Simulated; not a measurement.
**NiF2: one geometry, two states**

An SCF can end in more than one state. Here NiF2, a structure type of another compound, with these elements put in, is run from each state found earlier: which lies lowest, and what else changes?

Computed, not measured: unnamed code, DFT, r2SCAN, plane waves, PAW.

### Step 1. The system as given

The structure is tetragonal, space group P4_2/mnm (No. 136). Conventional cell: a = 4.723 Å, b = 4.723 Å, c = 3.229 Å, α = 90.00°, β = 90.00°, γ = 90.00°. Around Ni (site symmetry mmm) lie 6 F at 2.05 to 2.07 Å. F (site symmetry m2m) is surrounded by 3 Ni at 2.05 to 2.07 Å.

The coordinates stand in the input below.

The states: A, Ni1 up, Ni2 down (collinear spin); B, Ni1 up, Ni2 up (collinear spin). Each run reads its own saved solution as saved_state.

### Step 2. State A: the run

input.yaml

```yaml
crystal:
  lattice:
    - [4.72272106, 0.0, 0.0]
    - [0.0, 4.72272106, 0.0]
    - [0.0, 0.0, 3.22947988]
  atoms:
    - { symbol: Ni, position: [0.0, 0.0, 0.0], spin: 2.0 }
    - { symbol: Ni, position: [0.5, 0.5, 0.5], spin: -2.0 }
    - { symbol: F, position: [0.31, 0.31, 0.0], spin: 0.0 }
    - { symbol: F, position: [0.19, 0.81, 0.5], spin: 0.0 }
    - { symbol: F, position: [0.69, 0.69, 0.0], spin: 0.0 }
    - { symbol: F, position: [0.81, 0.19, 0.5], spin: 0.0 }
kpoints:
  mp_grid: { grid: [4, 4, 6], shift: [0.0, 0.0, 0.5] }
  band_path:
    path:
      - [0.0, 0.0, 0.0]
      - [0.0, 0.5, 0.0]
      - [0.5, 0.5, 0.0]
      - [0.0, 0.0, 0.0]
      - [0.0, 0.0, 0.5]
      - [0.0, 0.5, 0.5]
      - [0.5, 0.5, 0.5]
      - [0.0, 0.0, 0.5]
    npoints: 7
magnetization:
  spin_polarized: true
scf:
  occupations: { method: fermi_dirac }
  lower_state_search: "off"
  max_iter: 200
hamiltonian:
  pseudopotentials: { kind: paw }
  xc: r2scan
basis:
  ecutwfc: 500
  fft_grid_basis: typed
output:
  forces: true
  stress: true
  eigenvalues: true
  bader: true
  populations: true
  elf: true
  write_potential: true
  volumetric_format: npy
  dos:
    e_range: [-12, 8]
    de: 0.05
    projected: { site_lists: { F: [F], Ni: [Ni] } }
checkpoint:
  read: saved_state
```

The program printed, shortened:

```text
Warning: RAYON_NUM_THREADS=1 ignored (pool sized by the plan → 1); use --threads N
[...]
Pseudopotentials: kind: paw
Pseudopotential: Ni, paw, valence charge 18, recommended cutoff 500 eV (meta_gga), Ni.paw
Pseudopotential: F, paw, valence charge 7, recommended cutoff 500 eV (meta_gga), F.paw
Functional definition: r2SCAN
[...]
Crystal: 6 atoms, lattice volume = 72.031 Å³
Basis set: ecut = 500 eV, 1851 PW (Γ), exchange–correlation on 144×144×96 points (64 copies of the dense FFT grid, shifted against one another)
Bands: 41, of which v1, the nominal top of the filled ones, is band 32 counted from 1 (31 counted from 0)
Symmetry: 8 space group operations
Space group: Cmmm (ITA 65), of the structure as read, at distance tolerance 4.2e-5 Å
Magnetic group: BNS 136.498 (UNI 1158), of the structure as read, at distance tolerance 4.2e-5 Å
k-points: 21 of 96
[...]
Starting moments: Σ|m| = 4 μB on 2 of 6 sites; this step starts from the density that it was given
[...]
SCF iter   1: F=-14931.230331 eV  HF=-14929.136007 eV  |F-HF|=2.09e0  |Δ(HF+E_count)|=         —  Δρ=2.84e-2 (↑2.83e-2 ↓2.84e-2)  dr2=7.10e-2  dr2_τ=2.55e-2  dr2_m=2.45e-1  M=0.000 μB ∫|m|=3.855 μB  β_m=0.30  ethr=1.10e-4  ⟨swp⟩=2.0  Hψ=9457  notcnv=0
[...]
spin=Collinear: Resta preconditioning applied to the charge; magnetization (m = ρ↑ − ρ↓) channel mixes plain (no charge-response kernel on spin).
[...]
Free energy (F): -14931.309481 eV
[...]
E sigma→0 (E₀):  -14931.309481 eV
Entropy (-TS):   -0.000001 eV (-0.000 meV/atom)
Fermi energy:    6.525382 eV
[...]
--- Forces (eV/Å), atoms counted from 1 ---
  atom   1  Ni     0.00000000     0.00000000     0.00000000
  atom   2  Ni     0.00000000     0.00000000     0.00000000
  atom   3  F     -0.17244242    -0.17244242     0.00000000
  atom   4  F      0.17243512    -0.17243512     0.00000000
  atom   5  F      0.17244242     0.17244242     0.00000000
  atom   6  F     -0.17243512     0.17243512     0.00000000
[...]
--- Stress (GPa, compression-positive) ---
       -7.352572      -0.000014       0.000000
       -0.000014      -7.352572       0.000000
        0.000000       0.000000     -12.424164
  P = ⅓ Tr σ = -9.0431 GPa (-90.431 kbar)
--- Band table (eV; the first three rows and the last of 42) ---
[...]
--- Löwdin populations: 6 sites ---
  site symbol       q [e]    m [muB]
     0     Ni     16.6016     1.7439
     1     Ni     16.6016    -1.7439
     2      F      7.6530    -0.0403
     3      F      7.6530     0.0403
     4      F      7.6530    -0.0403
     5      F      7.6530     0.0403
  spilling = 0.002890 (of n_electrons = 64.000000)
--- Bader charges: 6 sites ---
  site symbol  charge [e]  shift [e]    m [muB]
     0     Ni      1.4887     0.0044     1.7709
     1     Ni      1.4887     0.0044    -1.7709
     2      F     -0.7443     0.0022    -0.0341
     3      F     -0.7443     0.0022     0.0341
     4      F     -0.7443     0.0022    -0.0341
     5      F     -0.7444     0.0022     0.0341
  estimated error of the sums over rays = 1.4e-4 e
```

Run time: 48 s. Hardware: 1 thread of an x86-64 CPU, shared host; peak memory 0.6 GiB.

### Step 3. State A: levels and charges

States per cell by energy window, from dos.tsv and pdos.tsv (tetrahedra; eV from the Fermi level):

| from | to | total | up | down | F p | Ni s | Ni d |
| --- | --- | --- | --- | --- | --- | --- | --- |
| -8.0 | -7.0 | 3.71 | 1.85 | 1.85 | 2.93 | 0.27 | 0.46 |
| -7.0 | -6.0 | 6.19 | 3.09 | 3.09 | 4.71 | 0.10 | 1.32 |
| -6.0 | -5.0 | 7.76 | 3.88 | 3.88 | 6.80 | 0.06 | 0.82 |
| -5.0 | -4.0 | 6.28 | 3.14 | 3.14 | 5.73 | 0.01 | 0.51 |
| -4.0 | -3.0 | 1.31 | 0.66 | 0.66 | 0.31 | 0.01 | 0.98 |
| -3.0 | -2.0 | 8.72 | 4.37 | 4.37 | 1.70 | 0.02 | 6.97 |
| -2.0 | -1.0 | 6.00 | 3.00 | 3.00 | 0.65 | 0.02 | 5.32 |
| -1.0 | 0.0 | 0.00 | 0.00 | 0.00 | 0.00 | 0.00 | 0.00 |
| 0.0 | 1.0 | 0.00 | 0.00 | 0.00 | 0.00 | 0.00 | 0.00 |
| 1.0 | 2.0 | 3.50 | 1.75 | 1.75 | 0.35 | 0.02 | 3.07 |
| 2.0 | 3.0 | 0.50 | 0.25 | 0.25 | 0.07 | 0.00 | 0.42 |
| 3.0 | 4.0 | 0.15 | 0.08 | 0.08 | 0.01 | 0.12 | 0.00 |
| 4.0 | 5.0 | 0.37 | 0.19 | 0.19 | 0.04 | 0.28 | 0.00 |
| 5.0 | 6.0 | 0.62 | 0.31 | 0.31 | 0.07 | 0.46 | 0.01 |
| 6.0 | 7.0 | 1.05 | 0.53 | 0.53 | 0.12 | 0.77 | 0.01 |

Gathered by element (positive charge: electrons given up): Löwdin charges also hold the electrons that the projection spills.

| element | atoms | Bader charge (e) | Bader volume (Å³) | Löwdin charge (e) | Bader moment, size (μB) |
| --- | --- | --- | --- | --- | --- |
| Ni | 2 | +1.49 | 9.6 | +1.40 | 1.77 |
| F | 4 | -0.74 | 13.2 | -0.65 | 0.03 |

Löwdin charges rest on a small set of atomic orbitals that misses 0.3 % of the electrons, so they need not add up to the cell's charge and can differ from Bader's even in sign.

The main site moments: Ni1 up, Ni2 down.

### Step 4. State B: the run

input.yaml: that of step 2 with these lines changed.

```diff
@@ -7,3 +7,3 @@
     - { symbol: Ni, position: [0.0, 0.0, 0.0], spin: 2.0 }
-    - { symbol: Ni, position: [0.5, 0.5, 0.5], spin: -2.0 }
+    - { symbol: Ni, position: [0.5, 0.5, 0.5], spin: 2.0 }
     - { symbol: F, position: [0.31, 0.31, 0.0], spin: 0.0 }
@@ -14,13 +14,2 @@
   mp_grid: { grid: [4, 4, 6], shift: [0.0, 0.0, 0.5] }
-  band_path:
-    path:
-      - [0.0, 0.0, 0.0]
-      - [0.0, 0.5, 0.0]
-      - [0.5, 0.5, 0.0]
-      - [0.0, 0.0, 0.0]
-      - [0.0, 0.0, 0.5]
-      - [0.0, 0.5, 0.5]
-      - [0.5, 0.5, 0.5]
-      - [0.0, 0.0, 0.5]
-    npoints: 7
 magnetization:
```

The program printed, shortened:

```text
Warning: RAYON_NUM_THREADS=1 ignored (pool sized by the plan → 1); use --threads N
[...]
[... 4 set-up lines as earlier in the session ...]
[...]
Crystal: 6 atoms, lattice volume = 72.031 Å³
Basis set: ecut = 500 eV, 1851 PW (Γ), exchange–correlation on 144×144×96 points (64 copies of the dense FFT grid, shifted against one another)
Bands: 41, of which v1, the nominal top of the filled ones, is band 32 counted from 1 (31 counted from 0)
Symmetry: 16 space group operations
Space group: P42/mnm (ITA 136), of the structure as read, at distance tolerance 4.2e-5 Å
Magnetic group: BNS 136.495 (UNI 1155), of the structure as read, at distance tolerance 4.2e-5 Å
k-points: 18 of 96
[...]
  atom   6  F     -0.15685862     0.15685862     0.00000000
[...]
--- Stress (GPa, compression-positive) ---
       -7.260928       0.000000       0.000000
        0.000000      -7.260928       0.000000
        0.000000       0.000000     -11.837061
  P = ⅓ Tr σ = -8.7863 GPa (-87.863 kbar)
--- Band table (eV; the first three rows and the last of 36) ---
[...]
--- Löwdin populations: 6 sites ---
  site symbol       q [e]    m [muB]
     0     Ni     16.5956     1.7638
     1     Ni     16.5956     1.7638
     2      F      7.6556     0.1167
     3      F      7.6556     0.1167
     4      F      7.6556     0.1167
     5      F      7.6556     0.1167
  spilling = 0.002910 (of n_electrons = 64.000000)
--- Bader charges: 6 sites ---
  site symbol  charge [e]  shift [e]    m [muB]
     0     Ni      1.4931     0.0044     1.7959
     1     Ni      1.4931     0.0044     1.7959
     2      F     -0.7466     0.0022     0.1020
     3      F     -0.7466     0.0022     0.1020
     4      F     -0.7466     0.0022     0.1020
     5      F     -0.7466     0.0022     0.1020
  estimated error of the sums over rays = 1.5e-4 e
```

Wall time 38 s (1 thread of an x86-64 CPU, shared host); peak memory 0.57 GiB.

### Step 5. State B: levels and charges

Counts of states in windows (eV from the Fermi level; tetrahedra), total and projected:

| from | to | total | up | down | F p | Ni d |
| --- | --- | --- | --- | --- | --- | --- |
| -8.0 | -7.0 | 2.95 | 2.02 | 0.93 | 2.32 | 0.38 |
| -7.0 | -6.0 | 5.99 | 3.66 | 2.33 | 4.58 | 1.21 |
| -6.0 | -5.0 | 8.13 | 3.42 | 4.72 | 7.09 | 0.91 |
| -5.0 | -4.0 | 6.68 | 2.86 | 3.82 | 6.06 | 0.58 |
| -4.0 | -3.0 | 2.34 | 2.14 | 0.20 | 0.57 | 1.73 |
| -3.0 | -2.0 | 7.41 | 7.37 | 0.04 | 1.58 | 5.78 |
| -2.0 | -1.0 | 6.49 | 0.52 | 5.96 | 0.67 | 5.80 |
| -1.0 | 0.0 | 0.00 | 0.00 | 0.00 | 0.00 | 0.00 |
| 0.0 | 1.0 | 0.00 | 0.00 | 0.00 | 0.00 | 0.00 |
| 1.0 | 2.0 | 2.22 | 0.00 | 2.22 | 0.15 | 2.00 |
| 2.0 | 3.0 | 1.78 | 0.00 | 1.78 | 0.26 | 1.50 |
| 3.0 | 4.0 | 0.13 | 0.09 | 0.04 | 0.01 | 0.00 |
| 4.0 | 5.0 | 0.34 | 0.19 | 0.15 | 0.03 | 0.00 |
| 5.0 | 6.0 | 0.61 | 0.35 | 0.26 | 0.07 | 0.00 |

Gathered by element (positive charge: electrons given up): Löwdin charges also hold the electrons that the projection spills.

| element | atoms | Bader charge (e) | Bader volume (Å³) | Löwdin charge (e) | Bader moment, size (μB) |
| --- | --- | --- | --- | --- | --- |
| Ni | 2 | +1.49 | 9.6 | +1.40 | 1.80 |
| F | 4 | -0.75 | 13.2 | -0.65 | 0.10 |

The Löwdin projection spills 0.3 % of the electrons and depends on the orbitals chosen; where it disagrees with Bader's partition, neither is an observable.

The main site moments: Ni1 up, Ni2 up.

### Step 6. Comparison

| state | free energy (meV/atom) | largest site moment (μB) | size of the net moment (μB/cell) | gap (eV) | pressure (GPa) | largest force (eV/Å) | SCF cycles |
| --- | --- | --- | --- | --- | --- | --- | --- |
| A | 0.0 | 1.73 | 0.00 | 2.98 | -9.0 | 0.24 | 13 |
| B | 6.9 | 1.75 | 4.00 | 2.57 | -8.8 | 0.22 | 11 |

State A wins by 6.9 meV per atom over B. Gaps that take in a band path and gaps read on the mesh alone aren't sampled alike. Every run converged, so convergence alone does not show that a state is the lowest.

Limits of this run: gaps of Fe, Co and Ni magnets can come out low on these datasets.
